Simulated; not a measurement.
**YSi2Ru2: what a change of scf.occupations.method, scf.occupations.width, hamiltonian.xc does**

Computed with a plane-wave PAW code (scalar-relativistic, PAW set soft_2): PBE, no spin polarisation, 420 eV cutoff, k-mesh 4×4×4. These are the settings of the reference run.

Cell:

```
cell
1.0
    -2.0896   -6.2687    4.7962
    -6.2687    2.0896   -4.7962
     6.2687   -2.0896   -4.7962
Y Ru Si
5 10 10
Direct
  0.4000 0.8000 0.6000
  0.0000 0.0000 0.0000
  0.2000 0.4000 0.8000
  0.8000 0.6000 0.2000
  0.6000 0.2000 0.4000
  0.5000 0.2500 0.7500
  0.1000 0.4500 0.1500
  0.3000 0.8500 0.9500
  0.9000 0.0500 0.3500
  0.7000 0.6500 0.5500
  0.7000 0.1500 0.0500
  0.3000 0.3500 0.4500
  0.5000 0.7500 0.2500
  0.1000 0.9500 0.6500
  0.9000 0.5500 0.8500
  0.4000 0.4319 0.2319
  0.0000 0.6319 0.6319
  0.2000 0.0319 0.4319
  0.8000 0.2319 0.8319
  0.6000 0.8319 0.0319
  0.4000 0.1681 0.9681
  0.0000 0.3681 0.3681
  0.2000 0.7681 0.1681
  0.8000 0.9681 0.5681
  0.6000 0.5681 0.7681
```

The reference run of this cell is solved again as a single point with these keys changed:

| key | reference run | changed run |
| --- | --- | --- |
| scf.occupations.method | gaussian | methfessel_paxton |
| scf.occupations.width | 0.05 | 0.1 |
| hamiltonian.xc | pbe | lda |

Q: Does this change matter?

A: 

```
            quantity  reference run  changed run
      pressure (GPa)            0.0         -8.5
largest force (eV/Å)           0.03         0.33
gap on the mesh (eV)           0.00         0.00
```

The Hamiltonian isn't the same, so energies aren't compared. It took 7 iterations.

Caveats: a single point, atoms not relaxed again.

Run times: of two timed runs behind this (inputs of 25 atoms), the shorter took 6.6 s of wall time and the longer 9.9 s, on 8 threads of Arm Neoverse V2. Of these: PBE single point, 9.9 s. Launch command: `dft run input.yaml --threads 8 --pin off --max-ram 14336MiB --backend cpu --events-out ev --progress --plain --runs-dir out`. The hosts were shared, and the program was a development build.
